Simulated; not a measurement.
Level of theory: DFT PBE, scalar-relativistic, plane waves, PAW. All cells share a 420 eV cutoff and Γ-centred k meshes spaced at most about 0.3 Å⁻¹ (about 0.25 or finer for metals, 2π included). No spin polarisation.

Temperature and zero-point effects are left out.

Task: Which of these relaxed structures of Ge2Sb2Se is the lowest in energy?
A.

```cif
data_structure
_symmetry_space_group_name_H-M 'P4/mmm'
_symmetry_Int_Tables_number 123
_cell_length_a 4.1134
_cell_length_b 4.1134
_cell_length_c 8.4667
_cell_angle_alpha 90.000
_cell_angle_beta 90.000
_cell_angle_gamma 90.000
_cell_volume 143.25
loop_
_atom_site_label
_atom_site_type_symbol
_atom_site_symmetry_multiplicity
_atom_site_Wyckoff_symbol
_atom_site_fract_x
_atom_site_fract_y
_atom_site_fract_z
_atom_site_occupancy
Ge1 Ge 2 h 0.50000 0.50000 0.21349 1
Sb1 Sb 2 g 0.00000 0.00000 0.83359 1
Se1 Se 1 d 0.50000 0.50000 0.50000 1
```

B.

```cif
data_structure
_symmetry_space_group_name_H-M 'P-3m1'
_symmetry_Int_Tables_number 164
_cell_length_a 4.0132
_cell_length_b 4.0132
_cell_length_c 8.8986
_cell_angle_alpha 90.000
_cell_angle_beta 90.000
_cell_angle_gamma 120.000
_cell_volume 124.12
loop_
_atom_site_label
_atom_site_type_symbol
_atom_site_symmetry_multiplicity
_atom_site_Wyckoff_symbol
_atom_site_fract_x
_atom_site_fract_y
_atom_site_fract_z
_atom_site_occupancy
Ge1 Ge 2 d 0.33333 0.66667 0.31215 1
Sb1 Sb 2 d 0.33333 0.66667 0.88183 1
Se1 Se 1 b 0.00000 0.00000 0.50000 1
```

Result: B. The other, A, lies 66 meV/atom higher. Forms: B P-3m1; A P4/mmm. Counting Ge or Sb atoms around Se (for each partner element, those within 1.25 times its shortest distance or 1.15 times the sum of covalent radii, where it is the nearest in units of that sum or under 1.3; the shortest distance is added where it exceeds 1.18 times the sum of covalent radii): B has Se 6 from 2.9 Å; A has Se 2. A holds Sb–Sb pairs (shortest 2.82 Å); in B the shortest Sb–Sb distance is 3.13 Å, near bonding range too. Both come from invented guesses. Even the lowest of the cells shown lies +0.10 eV/atom against the elements.

These runs have no spin–orbit coupling, which can matter for Sb. Cells relaxed within their symmetry can be saddle points. Some candidate types were left out of the draw beforehand, so a known form may be missing.
